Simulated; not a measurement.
# Sn started on a Ga site and a N vacancy, 8.03 Å apart on the ideal sites in wurtzite GaN, 95 atoms, charge −1

All numbers come from an electronic-structure code (PAW, plane waves, no spin–orbit coupling) at the single k point (¼, ¼, ¼) without its symmetry partners. The atoms were relaxed with PBEsol in a fixed cell; other functionals are single points on those atoms unless said otherwise. The valence top and gap of the host come from its small cell on a dense mesh, with the band extrema sought between the mesh points, lined up by the mean potential, PBEsol gap 1.87 eV, r²SCAN gap 2.35 eV. The charge correction uses an assumed dielectric constant of 9.5.

Relaxed structure:

```cif
data_structure
_symmetry_space_group_name_H-M 'P 1'
_symmetry_Int_Tables_number 1
_cell_length_a 9.5482
_cell_length_b 11.0254
_cell_length_c 10.3712
_cell_angle_alpha 90.000
_cell_angle_beta 90.000
_cell_angle_gamma 90.000
_cell_volume 1091.81
loop_
_atom_site_label
_atom_site_type_symbol
_atom_site_fract_x
_atom_site_fract_y
_atom_site_fract_z
_atom_site_occupancy
Ga1 Ga 0.16595 0.08182 0.25077 1
Ga2 Ga 0.16157 0.07966 0.75367 1
Ga3 Ga 0.00017 0.33242 0.24973 1
Ga4 Ga 0.99916 0.33315 0.75132 1
Ga5 Ga 0.49974 0.08228 0.24935 1
Ga6 Ga 0.49749 0.08375 0.74959 1
Ga7 Ga 0.33155 0.33081 0.24549 1
Ga8 Ga 0.32815 0.33122 0.75552 1
Ga9 Ga 0.16812 0.58264 0.25276 1
Ga10 Ga 0.16502 0.58538 0.75206 1
Ga11 Ga 0.00099 0.83205 0.24902 1
Ga12 Ga 0.97941 0.84260 0.76400 1
Ga13 Ga 0.83483 0.08009 0.24225 1
Ga14 Ga 0.82929 0.08559 0.74735 1
Ga15 Ga 0.66997 0.33152 0.24470 1
Ga16 Ga 0.66901 0.33400 0.75478 1
Ga17 Ga 0.50159 0.58585 0.24515 1
Ga18 Ga 0.49982 0.58779 0.75498 1
Ga19 Ga 0.33430 0.83358 0.25187 1
Ga20 Ga 0.32779 0.83466 0.75119 1
Ga21 Ga 0.83493 0.58296 0.25117 1
Ga22 Ga 0.83568 0.58767 0.75399 1
Ga23 Ga 0.67055 0.83425 0.24256 1
Ga24 Ga 0.66167 0.83579 0.74807 1
Ga25 Ga 0.99828 0.16624 0.49934 1
Ga26 Ga 0.00003 0.16337 0.99864 1
Ga27 Ga 0.32938 0.16186 0.50229 1
Ga28 Ga 0.32878 0.15877 0.00002 1
Ga29 Ga 0.16226 0.41742 0.50211 1
Ga30 Ga 0.16753 0.41462 0.00091 1
Ga31 Ga 0.99920 0.66945 0.50350 1
Ga32 Ga 0.02287 0.68231 0.00550 1
Ga33 Ga 0.66819 0.16263 0.49855 1
Ga34 Ga 0.66536 0.16728 0.99888 1
Ga35 Ga 0.50035 0.41567 0.00051 1
Ga36 Ga 0.33044 0.67066 0.50248 1
Ga37 Ga 0.33685 0.66631 0.99992 1
Ga38 Ga 0.16103 0.91560 0.50313 1
Ga39 Ga 0.15737 0.89217 0.00586 1
Ga40 Ga 0.83700 0.41831 0.50256 1
Ga41 Ga 0.83892 0.42185 0.99998 1
Ga42 Ga 0.66955 0.67149 0.50011 1
Ga43 Ga 0.67401 0.66838 0.99877 1
Ga44 Ga 0.49901 0.91663 0.49877 1
Ga45 Ga 0.50089 0.91676 0.99921 1
Ga46 Ga 0.83034 0.91829 0.49388 1
Ga47 Ga 0.84546 0.91340 0.97463 1
N1 N 0.00115 0.16664 0.18714 1
N2 N 0.99787 0.16729 0.68743 1
N3 N 0.33278 0.16441 0.18820 1
N4 N 0.32882 0.16596 0.69015 1
N5 N 0.16666 0.41641 0.18919 1
N6 N 0.16552 0.41750 0.68943 1
N7 N 0.00155 0.66359 0.19530 1
N8 N 0.99947 0.67279 0.69243 1
N9 N 0.66626 0.16500 0.18661 1
N10 N 0.66257 0.17023 0.68642 1
N11 N 0.50041 0.41610 0.19080 1
N12 N 0.49779 0.41746 0.69986 1
N13 N 0.33371 0.66699 0.18891 1
N14 N 0.33301 0.66719 0.68950 1
N15 N 0.16883 0.91668 0.19454 1
N16 N 0.15724 0.91412 0.69207 1
N17 N 0.83502 0.41687 0.18803 1
N18 N 0.83299 0.41928 0.69063 1
N19 N 0.66945 0.66616 0.18690 1
N20 N 0.66616 0.66776 0.68817 1
N21 N 0.50069 0.91626 0.18762 1
N22 N 0.49402 0.91774 0.68641 1
N23 N 0.83854 0.91423 0.17481 1
N24 N 0.81947 0.92329 0.67679 1
N25 N 0.16368 0.08179 0.43974 1
N26 N 0.16203 0.07083 0.94140 1
N27 N 0.99939 0.33329 0.43831 1
N28 N 0.00157 0.33177 0.93885 1
N29 N 0.49852 0.08395 0.43795 1
N30 N 0.49930 0.08329 0.93731 1
N31 N 0.32371 0.32800 0.43528 1
N32 N 0.33357 0.32801 0.94217 1
N33 N 0.16668 0.58374 0.44156 1
N34 N 0.17525 0.57760 0.93803 1
N35 N 0.99679 0.83343 0.43740 1
N36 N 0.83363 0.08376 0.43126 1
N37 N 0.83005 0.08823 0.93481 1
N38 N 0.67586 0.32923 0.43423 1
N39 N 0.66975 0.33622 0.94147 1
N40 N 0.49966 0.59309 0.43475 1
N41 N 0.50526 0.58287 0.94159 1
N42 N 0.33039 0.83528 0.44035 1
N43 N 0.33802 0.83173 0.93757 1
N44 N 0.83292 0.58380 0.44043 1
N45 N 0.84615 0.59120 0.94151 1
N46 N 0.66488 0.83480 0.43175 1
N47 N 0.66487 0.83387 0.93570 1
Sn1 Sn 0.49960 0.41684 0.50029 1
```

Chemical potentials μ are those of reference phases of the elements at zero temperature by the same functional (the usual solids, diamond for C, grey Sn, and the molecules H2, N2, O2, F2, Cl2, Br2 and S8).

```csv
functional,E(defect) − E(host) − Σ nμ + q·E_VBM (eV),monopole (eV),alignment (eV),formation energy at E_F = VBM (eV),moment (μB),"wall time, shared host"
PBEsol,9.14,0.21,-0.11,9.24,0.9,20 s on NVIDIA H100 (relaxation)
r²SCAN,10.26,0.21,-0.11,10.36,1.0,14 s on NVIDIA H100
```

r²SCAN one-electron levels near the gap (the ten most localised at most), from the host's valence top, not corrected for the charge's images:

```csv
level (eV),spin,filling,atoms sharing it,element of the atom with most weight
-0.27,up,1.00,60.9,spread
-0.25,down,1.00,61.0,spread
2.03,up,1.00,12.6,Ga
2.06,down,1.00,12.6,Ga
```

The charge may sit partly in a band of the host, at the cell's one k point and not at the band edge; then the formation energy is too high and the charge correction doesn't apply as it stands.

All elements are taken at their own reference at once; growth conditions shift these energies, within the limits that competing phases set.

One k point and a cell of this size can leave errors of several tenths of an eV in such numbers.
